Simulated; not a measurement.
input.yaml

```yaml
crystal:
  lattice:
    - [-2.4648385964, 2.4659861953, 1.3644702589]
    - [2.4659861953, -2.4648385964, 1.3644702589]
    - [2.4654062047, 2.4654062047, -1.3623684293]
  atoms:
    - { symbol: Si, position: [0.9999810443, 1.89557e-05, 0.0] }
    - { symbol: Si, position: [0.7500189557, 0.2499810443, 0.5] }
hamiltonian:
  xc: pbe
  pseudopotentials:
    kind: paw
    paw:
      Si: "pseudopotentials/Si.paw"
basis:
  ecutwfc: 420
  fft_grid_basis: typed
kpoints:
  mp_grid: { grid: [15, 15, 11], shift: [0, 0, 0] }
magnetization:
  spin_polarized: false
scf:
  occupations: { method: fermi_dirac, width: 0.1 }
  lower_state_search: "off"
output:
  stress: true
```

Output

```
Engine: dft, x86_64-unknown-linux-gnu
Pseudopotentials: kind: paw
Pseudopotential: Si, paw, valence charge 4, recommended cutoff 420 eV (normal) 
Functional definition: PBE
  parameter kappa = 0.804
  parameter beta = 0.06672455060314922
  exchange = pbe_x(kappa = kappa, mu = beta*pi^2/3)
  correlation = pbe_c(beta = beta)
Crystal: 2 atoms, lattice volume = 33.182 Å³
Basis set: ecut = 420 eV, 633 PW (Γ)
Bands: 8, of which v1, the nominal top of the filled ones, is band 4 counted from 1 (3 counted from 0)
Symmetry: 4 space group operations
Space group: C2/c (ITA 15), of the structure as read, at distance tolerance 3.2e-5 Å
k-points: 664 of 2475
Non-local potential: Si, projectors of the file, l = 0: 2, l = 1: 2, l = 2: 2
PAW form: soft (Blöchl's): semilocal exchange-correlation on the pseudo side does not see the compensation charge
PAW one-centre angular grid: Si, 110 points (default); XC on 64 Gauss nodes
Initial density: superposition of atomic densities (neutral atoms: chi_scale 0, normalization atom), corrected by the library's trained network
Initial wavefunctions: pseudopotential atomic-orbital guess
Functional: x = pbe(κ = 0.804, μ = 0.2195149727645171), c = pbe(β = 0.06672455060314922)
SCF iter   1: F=—  HF=-1270.995749 eV  |F-HF|=—  |Δ(HF+E_count)|=         —  Δρ=1.83e-3  dr2=6.30e-4  ethr=1.77e-3  ⟨swp⟩=5.1  Hψ=42840  notcnv=0
SCF iter   2: F=—  HF=-1270.995814 eV  |F-HF|=—  |Δ(HF+E_count)|=   6.53e-5  Δρ=1.07e-3  dr2=2.14e-4  ethr=7.87e-6  ⟨swp⟩=1.8  Hψ=11385  notcnv=0
SCF iter   3: F=—  HF=-1270.995900 eV  |F-HF|=—  |Δ(HF+E_count)|=   8.55e-5  Δρ=8.00e-5  dr2=1.98e-6  ethr=2.67e-6  ⟨swp⟩=2.0  Hψ=7984  notcnv=0
SCF iter   4: F=—  HF=-1270.995900 eV  |F-HF|=—  |Δ(HF+E_count)|=   2.95e-7  Δρ=2.61e-5  dr2=1.64e-7  ethr=2.47e-8  ⟨swp⟩=1.3  Hψ=5823  notcnv=0
iter 5 did not close the SCF: its close was put off for the readings that it lacked (scf_convergence_deferred on its scf_iter line)
SCF iter   5: F=-1270.995900 eV  HF=-1270.995900 eV  |F-HF|=4.27e-9  |Δ(HF+E_count)|=   2.67e-8  Δρ=4.52e-6  dr2=8.25e-9  ethr=2.05e-9  ⟨swp⟩=2.4  Hψ=8118  notcnv=0
SCF iter   6: F=-1270.995900 eV  HF=-1270.995900 eV  |F-HF|=5.54e-10  |Δ(HF+E_count)|=   2.38e-9  Δρ=1.88e-6  dr2=1.24e-9  ethr=1.03e-10  ⟨swp⟩=1.8  Hψ=16328  notcnv=0
SCF 1 converged in 6 iterations: F = -1270.995900 eV  dr2 = 1.24e-9
SCF converged after 6 iterations
Free energy (F): -1270.995900 eV
Harris-Foulkes:  -1270.995900 eV  (|F-HF|=5.54e-10)
Internal energy: -1270.971065 eV  (E = F + TS)
E sigma→0 (E₀):  -1270.983482 eV
Entropy (-TS):   -0.024834 eV (-12.417 meV/atom)
Fermi energy:    8.592616 eV
--- Per-component energies (eV) ---
  E_band       = 27.471755
  E_kinetic    = 78.686531
  E_local      = -10.010928  (includes V_loc(G=0)·N_el)
  E_nonlocal   = 50.452303
  E_hartree    = 2.856114
  E_xc         = -110.206779
  E_vxc        = -93.305597  (∫ρ·V_xc dr)
  E_paw        = -1024.565949  (= ΣΔE_a)
  E_vpaw       = -4.062838  (= ΣTr[D̂ρ^β])
  E_aug_tail   = 0.000013  (compensation charges beyond the density's cutoff)
  E_ewald      = -258.182370
  E_smearing   = -0.024834  (= −TS)
  E_closure    = 0.000000  (closes the sum)
  Σ components = -1270.995900   (vs F -1270.995900, Δ=0.00e0)
--- Stress (GPa, compression-positive) ---
       -7.359700      -0.001831      -0.079299
       -0.001831      -7.359700      -0.079299
       -0.079299      -0.079299      -6.116442
  P = ⅓ Tr σ = -6.9453 GPa (-69.453 kbar)
```

Launched by

```sh
dft run input.yaml --threads 1 --pin off --max-ram 3584MiB --backend cpu --events-out ev --progress --plain --runs-dir out
```

On 1 thread of Intel(R) Xeon(R) Platinum 8259CL CPU @ 2.50GHz (Skylake/Cascade Lake) (shared host) this took about 18 s of wall time and 18 s of CPU time.
